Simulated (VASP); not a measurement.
A run of VASP 6.6.1 is set up as follows.

INCAR

```
PREC     = Accurate       # precision mode
ENCUT    = 520            # plane-wave cutoff, eV
EDIFF    = 1E-6           # SCF threshold, eV
ISMEAR   = 0              # smearing method
SIGMA    = 0.02           # smearing width, eV
LREAL    = Auto         
LASPH    = T              # aspherical terms in the spheres
NELM     = 100            # most SCF steps
ALGO     = Fast           # electronic algorithm
ISIF     = 2              # what is computed and relaxed
LWAVE    = F              # write WAVECAR
LCHARG   = T              # write CHGCAR
GGA      = PE             # functional
IVDW     = 12             # dispersion correction
LELF     = T              # ELF
LVHAR    = T            
NBANDS   = 57             # bands
```

KPOINTS

```
regular mesh
0
Gamma
  2 2 1
```

POSCAR

```
B9H3N10
1.0
    7.5300000000      0.0000000000      0.0000000000
   -3.7650000000      6.5211710000      0.0000000000
    0.0000000000      0.0000000000     13.0000000000
B N H
9 10 3
Direct
    0.0136627148      0.0033073861      0.1050078646
    0.0106516622      0.3350858290      0.0617102900
    0.0110055551      0.6700505549      0.0598889538
    0.3455667273      0.0058677934      0.0631249421
    0.3453964969      0.3337556596      0.0632700821
    0.3370742766      0.6663434484      0.0724827972
    0.6852716810      0.0138373676      0.0674349227
    0.6798731135      0.3368461699      0.0516059090
    0.6859258954      0.6666134768      0.0654595067
    0.2382875523      0.1163508429      0.0700398880
    0.2349306156      0.4483233660      0.0677099529
    0.2348532674      0.7811647831      0.0654061291
    0.5682098319      0.1142705522      0.0537746903
    0.5682038515      0.4480537419      0.0537312119
    0.5697042240      0.7810120092      0.0946732871
    0.9000337921      0.1157640969      0.0696196632
    0.9016199328      0.4478080764      0.0528419269
    0.9007288476      0.7790827780      0.0669805979
    0.5767586861      0.7885251784      0.2115591389
    1.0101744768      0.9993550632      0.2015615197
    0.5167348891      0.6386089106      0.2343127454
    0.7319884701      0.8611502352      0.2285732603
```

Potentials or basis: VASP PAW PBE potentials, release 64 (B, N, H).

Run with:

```sh
$ cat potpaw_PBE.64/B/POTCAR potpaw_PBE.64/N/POTCAR potpaw_PBE.64/H/POTCAR > POTCAR
$ mpirun -np 1 vasp_std > vasp.out
```

**Question.** What does it give for the largest force?

**Answer.** 0.035 eV/Å.

**Question.** Estimate the dispersion energy per atom.

**Answer.** -0.075 eV.

**Question.** What does it give for the band gap on the k mesh?

**Answer.** 3.00 eV, indirect (least direct gap 3.01 eV).

Forces in eV/Å, atoms in the order of the input:
```
B    0.001  0.008  0.015
B    0.009 -0.002  0.001
B    0.003  0.006 -0.004
B    0.002 -0.004 -0.001
B   -0.003 -0.007 -0.001
B    0.010  0.001 -0.003
B    0.009  0.002 -0.011
B    0.002 -0.002 -0.003
B    0.009  0.011 -0.008
N   -0.002  0.009  0.000
N    0.000  0.002  0.001
N   -0.002  0.004  0.001
N   -0.004 -0.003 -0.001
N   -0.006  0.002  0.003
N   -0.020  0.000 -0.019
N   -0.005 -0.004 -0.002
N   -0.002  0.000  0.000
N   -0.013 -0.014  0.006
N    0.024 -0.020  0.016
H    0.000 -0.005 -0.012
H   -0.013 -0.006  0.006
H    0.001  0.020  0.020
```

Caveat: the k mesh is coarse (spacing up to 0.48 Å⁻¹), so the values aren't converged. A hybrid or GW would open this gap; PBE tends to underestimate it.

Timing: the PBE+D3(BJ) single point behind this (22 atoms in its input) needed 6.7 min of wall time on one MPI rank of Intel Xeon Platinum 8559C (Emerald Rapids). The host was shared with other jobs, which can slow a run.
